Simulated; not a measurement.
## Structure optimisation: platinum, dhcp

All numbers below come from DFT, PBE, plane waves (420 eV) with PAW, scalar-relativistic.

k-point mesh 13×13×4, Fermi-Dirac smearing 0.1 eV, no spin polarisation. Cell and atoms relax.

Starting structure:

```
Pt
1.0
     2.77405    0.00000    0.00000
    -1.38702    2.40239    0.00000
     0.00000    0.00000    9.06004
Pt
4
Cartesian
  0.0000 0.0000 0.0000
  0.0000 0.0000 4.5300
  0.0000 1.6016 2.2650
  1.3870 0.8008 6.7950
```

**Question.** The pressure at the start is 10.9 GPa. By how much does the volume change?

**Answer.** From 15.09 to 15.71 Å³ per atom, 4.1 %. The final cell has a = 2.791 Å, c = 9.318 Å (c/a = 3.339).

**Question.** How much energy does the relaxation gain?

**Answer.** 22.1 meV per atom.

Timing: the PBE relaxation behind this (4 atoms in its input) took 74 s on one thread of Intel Xeon Platinum 8259CL (Skylake/Cascade Lake). The host was shared with other jobs. The program was a development build.
